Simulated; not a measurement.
## Cs$_{2}$TiCl$_{6}$: settings compared

Launch command:

```bash
dft run input.yaml --threads 1 --pin off --max-ram 2560MiB --backend cpu --events-out ev --progress --plain --runs-dir out
```

input.yaml:

```yaml
crystal:
  lattice:
    - [0.0, 5.03491012, 5.03491012]
    - [5.03491012, 0.0, 5.03491012]
    - [5.03491012, 5.03491012, 0.0]
  atoms:
    - { symbol: Cs, position: [0.25, 0.25, 0.25] }
    - { symbol: Cs, position: [0.75, 0.75, 0.75] }
    - { symbol: Ti, position: [0.0, 0.0, 0.0] }
    - { symbol: Cl, position: [0.2306, 0.7694, 0.2306] }
    - { symbol: Cl, position: [0.2306, 0.7694, 0.7694] }
    - { symbol: Cl, position: [0.7694, 0.2306, 0.7694] }
    - { symbol: Cl, position: [0.7694, 0.2306, 0.2306] }
    - { symbol: Cl, position: [0.2306, 0.2306, 0.7694] }
    - { symbol: Cl, position: [0.7694, 0.7694, 0.2306] }
  symmetry: { tolerance: 0.0003 }
kpoints:
  mp_grid: { grid: [3, 3, 3], shift: [0, 0, 0] }
magnetization:
  spin_polarized: false
scf:
  occupations: { method: fermi_dirac }
hamiltonian:
  pseudopotentials: { kind: paw }
  xc: r2scan
basis:
  ecutwfc: 500
output:
  forces: true
  stress: true
  eigenvalues: true
  write_density: true
  write_potential: true
  elf: true
  volumetric_format: npy
```

Origin of the cell: a known structure type with other elements, at an estimated volume, so it need not be a known compound.

The smearing width isn't typed, so it takes its default of 0.1 eV.

Output of this run (shortened):

```
Pseudopotentials: kind: paw
Pseudopotential: Cs, paw, valence charge 9, recommended cutoff 500 eV (meta_gga), Cs.paw
Pseudopotential: Ti, paw, valence charge 12, recommended cutoff 500 eV (meta_gga), Ti.paw
Pseudopotential: Cl, paw, valence charge 7, recommended cutoff 500 eV (meta_gga), Cl.paw
Functional definition: r2SCAN
  exchange = r2scan_x(k0 = k0, k1 = k1, a1 = a1)
  correlation = r2scan_c
Crystal: 9 atoms, lattice volume = 255.273 Å³
Basis set: ecut = 500 eV, 6423 PW (Γ), exchange–correlation on 216×216×216 points (64 copies of the dense FFT grid, shifted against one another)
Bands: 45, of which v1, the nominal top of the filled ones, is band 36 counted from 1 (35 counted from 0)
Symmetry: 48 space group operations
[… 11 lines left out …]
Initial density: superposition of atomic densities (neutral atoms: chi_scale 0, normalization atom), corrected by the library's trained network
Functional: x = r2scan, c = r2scan; τ floored in thin density (d = 2e-4 eV/Å³)
SCF iter   1: F=—  HF=-20396.640225 eV  Δρ=9.45e-3  dr2=4.10e-1  dr2_τ=5.31e-2
SCF iter   2: F=—  HF=-20396.678139 eV  Δρ=6.34e-3  dr2=1.55e-1  dr2_τ=1.70e-2  defer=6
SCF iter   3: F=—  HF=-20396.657228 eV  Δρ=1.97e-3  dr2=7.67e-3  dr2_τ=3.21e-4  defer=6
SCF iter   4: F=—  HF=-20396.656132 eV  Δρ=5.00e-4  dr2=6.33e-4  dr2_τ=5.80e-5  defer=6
SCF iter   5: F=—  HF=-20396.656094 eV  Δρ=7.46e-5  dr2=1.66e-5  dr2_τ=2.06e-6  defer=6
SCF iter   6: F=—  HF=-20396.656016 eV  Δρ=2.62e-5  dr2=3.42e-6  dr2_τ=9.82e-8  defer=6
SCF iter   7: F=-20396.656017 eV  HF=-20396.656017 eV  Δρ=3.20e-6  dr2=3.42e-8  dr2_τ=2.33e-9
SCF 1 converged in 7 iterations: F = -20396.656017 eV  dr2 = 3.42e-8
SCF converged after 7 iterations
Free energy (F): -20396.656017 eV
Harris-Foulkes:  -20396.656017 eV  (|F-HF|=2.60e-8)
Internal energy: -20396.656009 eV  (E = F + TS)
E sigma→0 (E₀):  -20396.656013 eV
Entropy (-TS):   -0.000008 eV (-0.001 meV/atom)
Fermi energy:    3.797262 eV
--- Per-component energies (eV) ---
  E_band       = -507.458476
  E_kinetic    = 1526.548456
  E_local      = -3738.698541  (includes V_loc(G=0)·N_el)
  E_nonlocal   = 231.517648
  E_hartree    = 1408.703760
  E_xc         = -1047.561467
  E_vxc        = -1222.522458  (∫ρ·V_xc dr)
  E_paw        = -15239.453387  (= ΣΔE_a)
  E_vpaw       = -186.414055  (= ΣTr[D̂ρ^β])
  E_aug_tail   = 0.000324  (compensation charges beyond the density's cutoff)
  E_vtau       = 64.702086  (kinetic-family band-sum trace: ∫τ·v_τ [+ j·A + Jᵃ·Aᵃ] dr)
  E_ewald      = -3536.740662
  E_core_change = -0.972139  (= ΣΔE_core)
  E_smearing   = -0.000008  (= −TS)
  Σ components = -20396.656017   (vs F -20396.656017, Δ=0.00e0)
--- Forces (eV/Å), atoms counted from 1 ---
  atom   1  Cs    -0.000000     0.000000     0.000000
[… 3 lines left out …]
  atom   5  Cl    -0.390959     0.000000    -0.000000
  atom   6  Cl    -0.000000    -0.390959    -0.000000
  atom   7  Cl     0.390959    -0.000000     0.000000
  atom   8  Cl    -0.000000    -0.000000     0.390959
  atom   9  Cl    -0.000000     0.000000    -0.390959
  max |Σ_I F_I| component: 1.68e-16 eV/Å
--- Stress (GPa, compression-positive) ---
        2.291515       0.000000       0.000000
        0.000000       2.291515      -0.000000
        0.000000       0.000000       2.291515
  P = ⅓ Tr σ = 2.2915 GPa (22.915 kbar)
```

The same input was run again with these changes:

1. `scf.occupations.width` default → 0.15
2. `total_charge` default → -1; `kpoints.mp_grid.grid` [3, 3, 3] → [2, 2, 2]
3. `scf.convergence.dr2_threshold` default → 1.0e-11
4. `scf.occupations.width` default → 0.15

| run | end | SCF iterations | P (GPa) | max force component (eV/Å) | gap on mesh (eV) | moment (μB) | ΔE(σ→0) (meV/atom) |
| --- | --- | --- | --- | --- | --- | --- | --- |
| base | converged | 7 | 2.29 | 0.391 | 2.65 | – | 0 |
| 1 | converged | 7 | 2.29 | 0.391 | 2.65 | – | 0.05 |
| 2 | converged | 9 | – | 1.116 | – | – | – |
| 3 | converged | 11 | 2.29 | 0.391 | 2.65 | – | 0.00 |
| 4 | converged | 7 | 2.29 | 0.391 | 2.65 | – | 0.05 |

Energies are compared only where functional, datasets, charge and starting cell are the same.

Not properties of the system: run 2 (too coarse or loose: `kpoints.mp_grid.grid` = [2, 2, 2]).

Run 2: charged cell with a uniform background, whose pressure depends on convention; no moments, though an odd count or open d shells may carry them; the k mesh is coarse if the cell is a metal.

Time of the base run: 6.6 s on 1 thread of Intel(R) Xeon(R) 6975P-C (Granite Rapids), with other jobs on the host, peak memory 1.2 GiB, from the program's own first density.
